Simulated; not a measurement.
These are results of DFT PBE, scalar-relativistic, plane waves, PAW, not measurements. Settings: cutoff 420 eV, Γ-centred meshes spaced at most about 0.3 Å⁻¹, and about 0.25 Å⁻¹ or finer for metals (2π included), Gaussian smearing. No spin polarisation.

Each guess is relaxed in cell and atoms at zero pressure, on a coarse mesh first where it starts far from rest and then on a converged one. The steps can't lower the symmetry of the start, but it can rise. Energies are static (0 K, no zero-point motion).

Two unrelaxed guesses for CsBe3Ag:

A.

```cif
data_structure
_symmetry_space_group_name_H-M 'Cmmm'
_symmetry_Int_Tables_number 65
_cell_length_a 5.8957
_cell_length_b 7.1010
_cell_length_c 4.4780
_cell_angle_alpha 90.000
_cell_angle_beta 90.000
_cell_angle_gamma 90.000
_cell_volume 187.48
loop_
_atom_site_label
_atom_site_type_symbol
_atom_site_symmetry_multiplicity
_atom_site_Wyckoff_symbol
_atom_site_fract_x
_atom_site_fract_y
_atom_site_fract_z
_atom_site_occupancy
Cs1 Cs 2 a 0.00000 0.00000 0.00000 1
Be1 Be 2 d 0.00000 0.00000 0.50000 1
Be2 Be 4 j 0.50000 0.75709 0.50000 1
Ag1 Ag 2 b 0.50000 0.00000 0.00000 1
```

B.

```cif
data_structure
_symmetry_space_group_name_H-M 'Fm-3m'
_symmetry_Int_Tables_number 225
_cell_length_a 9.1681
_cell_length_b 9.1681
_cell_length_c 9.1681
_cell_angle_alpha 90.000
_cell_angle_beta 90.000
_cell_angle_gamma 90.000
_cell_volume 770.61
loop_
_atom_site_label
_atom_site_type_symbol
_atom_site_symmetry_multiplicity
_atom_site_Wyckoff_symbol
_atom_site_fract_x
_atom_site_fract_y
_atom_site_fract_z
_atom_site_occupancy
Cs1 Cs 8 c 0.25000 0.25000 0.75000 1
Be1 Be 24 e 0.23012 0.00000 0.00000 1
Ag1 Ag 4 b 0.50000 0.00000 0.00000 1
Ag2 Ag 4 a 0.00000 0.00000 0.00000 1
```

Question: Which guess leads to the lower structure, and by how much?

Answer: B ends lower, by 219 meV/atom. A: Cmmm at 18.7 Å³/atom → Cmmm at 21.7 Å³/atom; B: Fm-3m at 19.3 Å³/atom → Pm-3m (antiperovskite type) at 21.0 Å³/atom. Counting all near atoms (those within 1.25 times the shortest distance at each site; a plus sign parts nearer from farther groups; a slash parts the counts of unlike sites), the end of A has Cs 2+4, Be 2/2+2, Ag 8 and the end of B has Cs 12+8, Be 2, Ag 6. End of A. Conventional cell: a = 6.013 Å, b = 6.607 Å, c = 5.465 Å. Cs is surrounded by 2 Be at 2.73 Å, 2 Ag at 3.01 Å, 2 Ag at 3.30 Å, 4 Be at 3.52 Å, 8 Be at 4.20 Å and 4 Cs at 4.47 Å; around Be on a site of symmetry mmm lie 2 Be at 2.22 Å and 2 Cs at 2.73 Å; Ag is surrounded by 4 Be at 2.94 Å, 2 Cs at 3.01 Å and 2 Cs at 3.30 Å; 1 more site not described. End of B. Conventional cell: a = 4.719 Å. Cs is surrounded by 12 Be at 3.34 Å, 8 Ag at 4.09 Å and 6 Cs at 4.72 Å; Be has 2 Ag at 2.36 Å, 4 Cs at 3.34 Å and 8 Be at 3.34 Å; Ag has 6 Be at 2.36 Å and 8 Cs at 4.09 Å.

Cells without such a test can be saddle points. Shaken at random and relaxed again, the end of B came back. Neither end is the lowest form computed: that has space group P4/mmm (No. 123) and lies 257 meV/atom below the better end. Even the lowest of the cells shown lies +0.88 eV/atom against the elements. Some structure types and database cells were kept out of the candidates from the start, so a known form may be missing.
